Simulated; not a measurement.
# ZnCl2: the cost of one run

Computed with an electronic-structure code (DFT PBE, scalar-relativistic, plane waves, PAW, unless a step's input says otherwise).

4 further runs of the same task are left out: 2 that didn't finish, 2 set aside as unsound or not needed.

### 1 The system as given

Symmetry: R-3m, No. 166, trigonal system. The conventional cell has a = 3.675 Å, b = 3.675 Å, c = 20.006 Å, α = 90.00°, β = 90.00°, γ = 120.00°. Mg (site symmetry -3m) has 6 Cl at 2.53 Å as nearest neighbours. Cl (site symmetry 3m) has 3 Mg at 2.53 Å as nearest neighbours.

Coordinates:

```xyz
3
Lattice="1.8377 1.0610 6.6688 -1.8377 1.0610 6.6688 0.0000 -2.1219 6.6688" Properties=species:S:1:pos:R:3 pbc="T T T"
Mg    0.0000    0.0000    0.0000
Cl    0.0000    0.0000    5.2968
Cl    0.0000    0.0000   14.7096
```

It goes back to an entry of the Materials Project, which need not be the stable form.

It is the result of an earlier relaxation at this level (volume 26.00 Å³/atom; gap on the mesh: 5.64 eV).

### 2 The substitution Mg → Zn

ZnCl2 starts from the relaxed positions of MgCl2, with all lengths scaled by 0.964, a guess from tabulated radii.

### 3 A first look at the start (ZnCl2)

input.yaml reads:

```yaml
crystal:
  lattice:
    - [1.7708452009, 1.0223979534, 6.4263495866]
    - [-1.7708452009, 1.0223979534, 6.4263495866]
    - [0.0, -2.0447959068, 6.4263495866]
  atoms:
    - { symbol: Zn, position: [0.0, 0.0, 0.0] }
    - { symbol: Cl, position: [0.2647560074, 0.2647560074, 0.2647560074] }
    - { symbol: Cl, position: [0.7352439926, 0.7352439926, 0.7352439926] }
basis:
  ecutwfc: 420
kpoints:
  mp_grid: { grid: [6, 6, 6] }
hamiltonian:
  xc: pbe
scf:
  occupations: { method: gaussian, width: 0.1 }
output:
  forces: true
  stress: true
  eigenvalues: true
```

Started as:

```sh
dft run input.yaml --threads 1 --pin off --max-ram 1331MiB --backend cpu --events-out ev --progress --plain --runs-dir out
```

What time and memory should one allow on 1 thread of an Arm CPU, shared host?

About 3.6 s, with a peak of 0.33 GiB.
